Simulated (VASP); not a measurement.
# HfO2 (Fm-3m) in VASP: band structure with LDA

Aim: the band structure of HfO2 with LDA.

All numbers are computed with VASP 6.6.1; they aren't measurements. Logs are shortened: lines on timing, memory, paths and dates and some standing lists are left out, and cuts for length are marked.

## (1) Starting point

It takes space group Fm-3m (No. 225, cubic). The conventional cell has a = 4.981 Å, b = 4.981 Å, c = 4.981 Å, α = 90.00°, β = 90.00°, γ = 90.00°. Hf (site symmetry m-3m) has 8 O at 2.16 Å as nearest neighbours. O (site symmetry -43m) is surrounded by 4 Hf at 2.16 Å.

The cell was built by a generator and needn't be a form met in nature.

## (2) Band structure, LDA

File INCAR:

```
ALGO     = Normal         # electronic algorithm
EDIFF    = 1E-6           # SCF threshold, eV
ENCUT    = 520            # plane-wave cutoff, eV
ISIF     = 2              # what is computed and relaxed
ISMEAR   = 0              # smearing method
LASPH    = True           # aspherical terms in the spheres
LCHARG   = False          # write CHGCAR
LMAXMIX  = 4              # l up to which the mixer works
LREAL    = False          # projectors in reciprocal space
LWAVE    = False          # write WAVECAR
NBANDS   = 18             # bands
NELM     = 80             # most SCF steps
PREC     = Accurate       # precision mode
SIGMA    = 0.02           # smearing width, eV
```

File KPOINTS:

```
k-points
0
Gamma
  10 10 10
```

File POSCAR:

```
HfO2                                    
1.0
   -0.0000000000      2.4904161147      2.4904161147
    2.4904161147      0.0000000000      2.4904161147
    2.4904161147      2.4904161147      0.0000000000
  Hf              O             
     1     2
Direct
     0.0000000000000000    0.0000000000000000    0.0000000000000000
     0.2500000000000000    0.2500000000000000    0.2500000000000000
     0.7500000000000000    0.7500000000000000    0.7500000000000000
```

File KPOINTS_OPT:

```
path GXWKGLUWLK,UX
20
line-mode
reciprocal
 0.0000000000  0.0000000000  0.0000000000  G
 0.5000000000  0.0000000000  0.5000000000  X

 0.5000000000  0.0000000000  0.5000000000  X
 0.5000000000  0.2500000000  0.7500000000  W

 0.5000000000  0.2500000000  0.7500000000  W
 0.3750000000  0.3750000000  0.7500000000  K

 0.3750000000  0.3750000000  0.7500000000  K
 0.0000000000  0.0000000000  0.0000000000  G

 0.0000000000  0.0000000000  0.0000000000  G
 0.5000000000  0.5000000000  0.5000000000  L

 0.5000000000  0.5000000000  0.5000000000  L
 0.6250000000  0.2500000000  0.6250000000  U

 0.6250000000  0.2500000000  0.6250000000  U
 0.5000000000  0.2500000000  0.7500000000  W

 0.5000000000  0.2500000000  0.7500000000  W
 0.5000000000  0.5000000000  0.5000000000  L

 0.5000000000  0.5000000000  0.5000000000  L
 0.3750000000  0.3750000000  0.7500000000  K

 0.6250000000  0.2500000000  0.6250000000  U
 0.5000000000  0.0000000000  0.5000000000  X
```

Potentials or basis: VASP PAW LDA potentials, release 64 (Hf_pv, O).

Launch:

```sh
cat potpaw_LDA.64/Hf_pv/POTCAR potpaw_LDA.64/O/POTCAR > POTCAR
mpirun -np 1 vasp_std > vasp.out
```

OUTCAR:

```text
EDIFF = 1E-6
   ENCUT = 520
   ISIF = 2
   ISMEAR = 0
   LASPH = True
   LREAL = False
   NELM = 80
   PREC = Accurate

 ion  position               nearest neighbor table
   1  0.000  0.000  0.000-   3 2.16   3 2.16   3 2.16   2 2.16   3 2.16   2 2.16   2 2.16   2 2.16

   2  0.250  0.250  0.250-   1 2.16   1 2.16   1 2.16   1 2.16
   3  0.750  0.750  0.750-   1 2.16   1 2.16   1 2.16   1 2.16

  LATTYP: Found a face centered cubic cell.
 ALAT       =     4.9808322294

  Lattice vectors:

 A1 = (   0.0000000000,   2.4904161147,   2.4904161147)
 A2 = (   2.4904161147,   0.0000000000,   2.4904161147)
 A3 = (   2.4904161147,   2.4904161147,   0.0000000000)

Analysis of symmetry for initial positions (statically):
=====================================================================
 Subroutine PRICEL returns:
 Original cell was already a primitive cell.

 Routine SETGRP: Setting up the symmetry group for a
 face centered cubic supercell.

 Subroutine GETGRP returns: Found 48 space group operations
 (whereof 48 operations were pure point group operations)
 out of a pool of 48 trial point group operations.

The static configuration has the point symmetry O_h .

Analysis of symmetry for dynamics (positions and initial velocities):
=====================================================================
 Subroutine PRICEL returns:
 Original cell was already a primitive cell.

 Routine SETGRP: Setting up the symmetry group for a
 face centered cubic supercell.

 Subroutine GETGRP returns: Found 48 space group operations
 (whereof 48 operations were pure point group operations)
 out of a pool of 48 trial point group operations.

The dynamic configuration has the point symmetry O_h .

 Subroutine INISYM returns: Found 48 space group operations
 (whereof 48 operations are pure point group operations),
 and found     1 'primitive' translations

----------------------------------------------------------------------------------------

                                     Primitive cell

  volume of cell :      30.8920

  direct lattice vectors                    reciprocal lattice vectors
     0.000000000  2.490416115  2.490416115    -0.200769661  0.200769661  0.200769661
     2.490416115  0.000000000  2.490416115     0.200769661 -0.200769661  0.200769661
     2.490416115  2.490416115  0.000000000     0.200769661  0.200769661 -0.200769661

  length of vectors
     3.521980245  3.521980245  3.521980245     0.347743254  0.347743254  0.347743254

  position of ions in fractional coordinates (direct lattice)
     0.000000000  0.000000000  0.000000000
     0.250000000  0.250000000  0.250000000
     0.750000000  0.750000000  0.750000000

  ion indices of the primitive-cell ions
   primitive index   ion index
                 1           1
                 2           2
                 3           3

----------------------------------------------------------------------------------------

 KPOINTS: k-points

Automatic generation of k-mesh.
 Grid dimensions read from file:
 generate k-points for:   10   10   10

 Generating k-lattice:

  Cartesian coordinates                     Fractional coordinates (reciprocal lattice)
    -0.020076966  0.020076966  0.020076966     0.100000000  0.000000000  0.000000000
     0.020076966 -0.020076966  0.020076966     0.000000000  0.100000000  0.000000000
     0.020076966  0.020076966 -0.020076966     0.000000000  0.000000000  0.100000000

  Length of vectors
     0.034774325  0.034774325  0.034774325

  Shift w.r.t. Gamma in fractional coordinates (k-lattice)
     0.000000000  0.000000000  0.000000000

 Subroutine IBZKPT returns following result:
 ===========================================

 Found     47 irreducible k-points:

 Following reciprocal coordinates:
            Coordinates               Weight
  0.000000  0.000000  0.000000      1.000000
  0.100000  0.000000  0.000000      8.000000
  0.200000  0.000000  0.000000      8.000000
  0.300000  0.000000  0.000000      8.000000
  0.400000  0.000000  0.000000      8.000000
  0.500000  0.000000  0.000000      4.000000
[... 16 lines left out ...]
  0.300000  0.300000  0.000000      6.000000
  0.400000  0.300000  0.000000     24.000000
 [... further k-points ...]
   k-points           NKPTS =     47   k-points in BZ     NKDIM =     47   number of bands    NBANDS=     18
   number of dos      NEDOS =    301   number of ions     NIONS =      3
   total plane-waves  NPLWV =  21952
   dimension x,y,z NGX =    28 NGY =   28 NGZ =   28
   dimension x,y,z NGXF=    56 NGYF=   56 NGZF=   56
   ions per type =               1   2
   NGX,Y,Z   is equivalent  to a cutoff of  13.22, 13.22, 13.22 a.u.
   NGXF,Y,Z  is equivalent  to a cutoff of  26.43, 26.43, 26.43 a.u.
 SYSTEM =  unknown system
   PREC   = accura    normal or accurate (medium, high low for compatibility)
   ISTART =      0    job   : 0-new  1-cont  2-samecut
   ICHARG =      2    charge: 1-file 2-atom 10-const
   ISPIN  =      1    spin polarized calculation?
   LNONCOLLINEAR =      F non collinear calculations
   LSORBIT =      F    spin-orbit coupling
   LASPH  =      T    aspherical Exc in radial PAW
   ENCUT  =  520.0 eV  38.22 Ry    6.18 a.u.   6.55  6.55  6.55*2*pi/ulx,y,z
   NELM   =     80;   NELMIN=  2; NELMDL= -5     # of ELM steps
   EDIFF  = 0.1E-05   stopping-criterion for ELM
   LREAL  =      F    real-space projection
   EDIFFG = 0.1E-04   stopping-criterion for IOM
   NSW    =      0    number of steps for IOM
   IBRION =     -1    ionic relax: 0-MD 1-quasi-New 2-CG
   NFREE  =      0    steps in history (QN), initial steepest desc. (CG)
   ISIF   =      2    stress and relaxation
   ISYM   =      2    0-nonsym 1-usesym 2-fastsym
   POTIM  = 0.5000    time-step for ionic-motion
   TEBEG  =    0.0;   TEEND  =   0.0 temperature during run
   PSTRESS=    0.0 pullay stress
   NELECT =      22.0000    total number of electrons
   NUPDOWN=      -1.0000    fix difference up-down
   EMIN   =  10.00;   EMAX   =-10.00  energy-range for DOS
   EFERMI =   0.00;   METHOD = LEGACY
   ISMEAR =     0;   SIGMA  =   0.02  broadening in eV -4-tet -1-fermi 0-gaus
   EFERMI_NEDOS =   21; number of points for ismear=-14 and -15
   IALGO  =     38    algorithm
   IMIX   =      4    mixing-type and parameters
     AMIX     =   0.40;   BMIX     =  1.00
     AMIX_MAG =   1.60;   BMIX_MAG =  1.00
  volume/ion in A,a.u.               =      10.30        69.49
  Fermi-wavevector in a.u.,A,eV,Ry     =   1.461954  2.762693 29.079875  2.137310
  Thomas-Fermi vector in A             =   2.578225
   LORBIT       =      0    0 simple, 1 ext, 2 COOP (PROOUT), +10 PAW based schemes
   GGA     = CA    functional components
   LHFCALC =     F    Hartree Fock is set to
   AEXX    =    0.0000 exact exchange contribution
   IVDW    =     0    specifies the selected vdW correction
   LEPSILON=     F    determine dielectric tensor
   LRPA    =     F    only Hartree local field effects (RPA)
 non-spin polarized calculation
 Gauss-broadening in eV      SIGMA  =   0.02
  energy-cutoff  :      520.00
  volume of cell :       30.89
 maximum number of plane-waves:       869
 NGX is ok and might be reduce to    28
   NGX = 13   NGY = 13   NGZ = 13

 number of electron      22.0000004 magnetization

 Free energy of the ion-electron system (eV)
  ---------------------------------------------------
  ext. energy  EPLUGINS =         0.00000000
  ---------------------------------------------------
  free energy    TOTEN  =       -33.07082914 eV

  energy without entropy =      -33.07082914  energy(sigma->0) =      -33.07082914

 E-fermi :   4.6691     XC(G=0): -12.5930

 val. band max:        4.5308963469   @ k =   0.5000   0.5000   0.0000
 cond. band min:       8.2644843371   @ k =   0.5000   0.5000   0.0000
 fundamental gap:      3.7335879901
 Fermi energy:         4.6690522374

 k-point     1 :       0.0000    0.0000    0.0000
  band No.  band energies     occupation
      1     -24.7291      2.00000
      2     -24.7291      2.00000
      3     -24.7291      2.00000
      4     -14.2860      2.00000
      5     -10.8459      2.00000
      6      -1.2146      2.00000
[... 10 lines left out ...]
     17      15.5814      0.00000
     18      17.4457      0.00000

 k-point     2 :       0.1000    0.0000    0.0000
  band No.  band energies     occupation
      1     -24.7888      2.00000
      2     -24.7354      2.00000
      3     -24.7354      2.00000
      4     -14.1249      2.00000
      5     -10.9822      2.00000
      6      -1.1088      2.00000
[... 10 lines left out ...]
     17      15.3742      0.00000
     18      17.4427      0.00000

 k-point     3 :       0.2000    0.0000    0.0000
  band No.  band energies     occupation
      1     -24.9393      2.00000
      2     -24.7519      2.00000
      3     -24.7519      2.00000
      4     -13.7117      2.00000
      5     -11.2898      2.00000
      6      -0.8285      2.00000
[... 10 lines left out ...]
     17      14.9426      0.00000
     18      17.4293      0.00000

 k-point     4 :       0.3000    0.0000    0.0000
  band No.  band energies     occupation
      1     -25.1152      2.00000
      2     -24.7721      2.00000
      3     -24.7721      2.00000
      4     -13.2474      2.00000
      5     -11.5501      2.00000
      6      -0.4834      2.00000
[... 375 lines left out ...]
      4     -12.9984      2.00000
      5     -11.7069      2.00000
      6      -0.7466      2.00000
[... 10 lines left out ...]
     17      15.1117      0.00000
     18      17.4190      0.00000

 k-point    23 :       0.3000    0.3000    0.0000
  band No.  band energies     occupation
      1     -25.1403      2.00000
      2     -24.8362      2.00000
      3     -24.8362      2.00000
      4     -12.7026      2.00000
      5     -11.9122      2.00000
      6      -0.6498      2.00000
[... 10 lines left out ...]
     17      13.7699      0.00000
     18      17.4326      0.00000

 k-point    24 :       0.4000    0.3000    0.0000
  band No.  band energies     occupation
      1     -25.2146      2.00000
      2     -24.8772      2.00000
      3     -24.8549      2.00000
      4     -12.3285      2.00000
      5     -12.0728      2.00000
      6      -1.2790      2.00000
[... 10 lines left out ...]
     17      15.1306      0.00000
     18      17.4348      0.00000

 [... further k-points ...]

------------------------ aborting loop because EDIFF is reached ----------------------------------------

  FORCE on cell =-STRESS in cart. coord.  units (eV):
  Direction    XX          YY          ZZ          XY          YZ          ZX
  --------------------------------------------------------------------------------------
  -------------------------------------------------------------------------------------
  Total        0.0414687      0.0414687      0.0414687     -0.0000000      0.0000000      0.0000000
  in kB        2.1507271      2.1507271      2.1507271     -0.0000000      0.0000000      0.0000000
  external PRESSURE =       2.1507271 kB  Pullay stress =       0.0000000 kB

 VOLUME and BASIS-vectors are now :
 -----------------------------------------------------------------------------
  energy-cutoff  :      520.00
  volume of cell :       30.89
      direct lattice vectors                 reciprocal lattice vectors
     0.000000000  2.490416115  2.490416115    -0.200769661  0.200769661  0.200769661
     2.490416115  0.000000000  2.490416115     0.200769661 -0.200769661  0.200769661
     2.490416115  2.490416115  0.000000000     0.200769661  0.200769661 -0.200769661

 POSITION                                       TOTAL-FORCE (eV/Angst)
 -----------------------------------------------------------------------------------
      0.00000      0.00000      0.00000         0.000000     -0.000000      0.000000
      1.24521      1.24521      1.24521        -0.000000     -0.000000     -0.000000
      3.73562      3.73562      3.73562         0.000000      0.000000      0.000000
 -----------------------------------------------------------------------------------
    total drift:                                0.000000      0.000000      0.000000

  FREE ENERGIE OF THE ION-ELECTRON SYSTEM (eV)
  ---------------------------------------------------
  free  energy   TOTEN  =       -33.0708291367 eV

  energy  without entropy=      -33.0708291367  energy(sigma->0) =      -33.07082914
```

Wall time 62 s (1 thread of Intel Xeon Platinum 8259CL at 2.50GHz (Skylake/Cascade Lake), shared host); peak memory 0.17 GiB.

Results:

```
Free energy             : -33.0708 eV
Pressure                : 0.2 GPa
Band gap on the k mesh  : 3.73 eV, direct
Band gap along the path : 3.73 eV, direct
```

Levels at the corners of the path, in eV from the valence-band top:
```csv
point,band 8,band 9,band 10,band 11,band 12,band 13,band 14,band 15
Γ,-5.75,-0.64,-0.64,-0.64,3.80,3.80,6.12,11.05
X,-3.60,-1.65,-1.65,0.00,3.73,5.61,7.09,8.56
X,-3.60,-1.65,-1.65,0.00,3.73,5.61,7.09,8.56
W,-2.69,-2.69,-1.49,-0.23,4.87,5.23,7.50,7.50
W,-2.69,-2.69,-1.49,-0.23,4.87,5.23,7.50,7.50
K,-3.51,-2.42,-1.37,-0.36,4.32,5.54,7.35,7.96
K,-3.51,-2.42,-1.37,-0.36,4.32,5.54,7.35,7.96
Γ,-5.75,-0.64,-0.64,-0.64,3.80,3.80,6.12,11.05
Γ,-5.75,-0.64,-0.64,-0.64,3.80,3.80,6.12,11.05
L,-3.14,-2.88,-1.90,-1.90,4.62,4.62,7.45,8.97
L,-3.14,-2.88,-1.90,-1.90,4.62,4.62,7.45,8.97
U,-3.51,-2.42,-1.37,-0.36,4.32,5.54,7.35,7.96
U,-3.51,-2.42,-1.37,-0.36,4.32,5.54,7.35,7.96
W,-2.69,-2.69,-1.49,-0.23,4.87,5.23,7.50,7.50
W,-2.69,-2.69,-1.49,-0.23,4.87,5.23,7.50,7.50
L,-3.14,-2.88,-1.90,-1.90,4.62,4.62,7.45,8.97
L,-3.14,-2.88,-1.90,-1.90,4.62,4.62,7.45,8.97
K,-3.51,-2.42,-1.37,-0.36,4.32,5.54,7.35,7.96
U,-3.51,-2.42,-1.37,-0.36,4.32,5.54,7.35,7.96
X,-3.60,-1.65,-1.65,0.00,3.73,5.61,7.09,8.56
```

Caveat: spin-orbit coupling is left out, which moves the levels of the heavy elements. Expect the measured gap to be larger: semilocal functionals such as LDA lack the derivative discontinuity.
